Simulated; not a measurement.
**Cold compression of NbIr**

```
CELL_PARAMETERS angstrom
2.84893 0.00000 0.00000
0.00000 2.84893 0.00000
0.00000 0.00000 3.86483
ATOMIC_POSITIONS crystal
Nb 0.50000 0.50000 0.50000
Ir 0.00000 0.00000 0.00000
```

The base volume is that of a database entry, with shape and atoms relaxed on PAW files at held volume, so it needn't be at zero pressure; the structure needn't be the stable phase, at rest or compressed.

Its volume is scaled, and at each volume shape and atoms are relaxed on PAW files; all methods then take that cell.

Level of theory: DFT with PBE, scalar-relativistic, in the program; a Γ-centred 13×13×9 k mesh, Fermi–Dirac smearing of 0.05 eV, no spin polarisation. LAPW: all electrons, basis error target 1 meV/atom; PAW: frozen-core files, cutoff 420 eV; norm-conserving: pseudopotentials, cutoff 1116 eV.

Energies are extrapolated to zero smearing and count from the unscaled cell; pressure is positive in compression; gaps take the mesh and a band path. No temperature or zero-point motion is included.

Spin–orbit coupling is left out, which matters for the heavy atoms.

```csv
V/V0,V (Å³/atom),P LAPW (GPa),ΔE LAPW (eV/atom),P PAW − LAPW (GPa),ΔE PAW − LAPW (meV/atom),space group,shortest distance (Å)
1.00,15.68,6.55,0.000,0.00,0.0,P4/mmm,2.791
0.75,11.76,156.6,1.598,0.11,1.1,P4/mmm,2.548
0.50,7.84,836.4,11.518,0.59,8.2,P4/mmm,2.215
0.40,6.27,?,23.499,1.38,16.8,P4/mmm,2.056
```

(1) Give the missing entry: row "0.40", column "P LAPW (GPa)".

(2) At the smallest volume, how far does norm-conserving lie from LAPW in pressure?

(3) How do the Löwdin populations by LAPW change from the unscaled cell to the last row?

Results:

(1) 1740.

(2) norm-conserving: +0.13 GPa, on a LAPW pressure of 1740 GPa.

(3) Nb 4s 1.95 → 1.80, Nb 5s 0.81 → 0.41, Nb 4p 5.99 → 5.79, Nb 4d 4.31 → 5.54, Ir 5s 1.96 → 1.85, Ir 6s 0.89 → 0.55, Ir 5p 5.99 → 5.92, Ir 5d 7.89 → 7.97 electrons an atom. These are projections on the shells that the free atoms fill; 0.22 e a cell lies outside them at the start and 0.20 e at the end.

Time and hardware: 9 timed runs behind this (inputs of 2 atoms) took 4.9 to 67 s of wall time each (median 6.1 s), on one thread of Intel Xeon Platinum 8488C (Sapphire Rapids). Launch command: `dft run input.yaml --threads 1 --pin off --max-ram 2048MiB --backend cpu --events-out ev --progress --plain --runs-dir out`. The hosts were shared, and the program was a development build.
